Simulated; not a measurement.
# Polymorphs of InS₄

Level of theory: DFT PBE, scalar-relativistic, plane waves, PAW. All cells share a 420 eV cutoff and Γ-centred k meshes spaced at most about 0.3 Å⁻¹ (about 0.25 or finer for metals, 2π included). No spin polarisation.

Energies over the elements count from the elements' standard structures at the same level, with no fitted energy shifts.

All energies are static (0 K, no zero-point motion). The comparison covers the computed candidates alone. For metals, differences of a few meV/atom aren't resolved. In I4/m, Pm-3m, I-43m, Im-3m, P-43m and others an odd number of electrons in the primitive cell allows no gap without spin; a larger cell or a magnetic state could open one. The reference form of S is held partly by dispersion forces, which this level lacks.

Invented guesses were relaxed alike, and ends that match in structure were merged. ΔE counts from the first row. Coordination counts S atoms around In (those within 1.25 times the shortest such distance or 1.15 times the sum of covalent radii; a plus sign parts nearer from farther groups; the shortest distance is added where it is long for a bond). The ends were matched against large subsets of the Crystallography Open Database and the Materials Project, so a missing match doesn't prove that a structure is unreported.

```tsv
#	reached from	type and space group	atoms	Å³/atom	coordination	ΔE (meV/atom)	gap on mesh (eV)	in databases
1	ErAu4 type (I4/m)	I4/m (No. 87)	5	24.4	In 4	0	0.00	no match
2	random cell	Pm-3m (No. 221)	5	20.0	In 12+8 from 3.3 Å	240	0.00	no match
3	SiF4 type (I-43m)	I-43m (No. 217)	5	23.1	In 8	533	0.00	no match
4	random cell	Im-3m (No. 229)	5	22.9	In 8	539	0.00	no match
5	SnI4 type (P-43m)	P-43m (No. 215)	5	21.9	In 4	587	0.00	no match
6	random cell	F-43m (No. 216)	5	42.9	In 4	658	0.00	no match
```

The lowest: Space group I4/m (No. 87), tetragonal, a = 7.604 Å, c = 4.214 Å. Around In lie 4 S at 2.61 Å; S is surrounded by 2 S at 2.29 Å and 1 In at 2.61 Å. Its energy over the elements is +0.15 eV/atom. It can't be a ground state, since the elements alone are lower. An observed structure of this formula, if there is one, may be missing.

```
In S
1.0
    -3.80182    3.80182    2.10686
     3.80182   -3.80182    2.10686
     3.80182    3.80182   -2.10686
In S
1 4
Direct
  0.00000 0.00000 0.00000
  0.19877 0.71936 0.91812
  0.80123 0.28064 0.08188
  0.28064 0.19877 0.47941
  0.71936 0.80123 0.52059
```

The second: Space group Pm-3m (No. 221), cubic, a = 4.639 Å. In has 12 S at 3.28 Å and 8 S at 4.02 Å; S on a site of symmetry 4/mmm has 2 S at 2.32 Å, 4 In at 3.28 Å and 8 S at 3.28 Å; S on a site of symmetry m-3m has 6 S at 2.32 Å. Counting S atoms around In, the first has In 4 and the second has In 12+8 from 3.3 Å. The first holds S–S chains (shortest 2.29 Å); the second holds S–S bonds in all directions (shortest 2.32 Å). Cells relaxed within their symmetry can be saddle points.

```cif
data_structure
_symmetry_space_group_name_H-M 'P 1'
_symmetry_Int_Tables_number 1
_cell_length_a 4.6388
_cell_length_b 4.6388
_cell_length_c 4.6388
_cell_angle_alpha 90.000
_cell_angle_beta 90.000
_cell_angle_gamma 90.000
_cell_volume 99.82
loop_
_atom_site_label
_atom_site_type_symbol
_atom_site_fract_x
_atom_site_fract_y
_atom_site_fract_z
_atom_site_occupancy
In1 In 0.50000 0.50000 0.50000 1
S1 S 0.50000 0.00000 0.00000 1
S2 S 0.00000 0.50000 0.00000 1
S3 S 0.00000 0.00000 0.50000 1
S4 S 0.00000 0.00000 0.00000 1
```

Some structure types and database cells were kept out of the candidates from the start, so a known form may be missing.
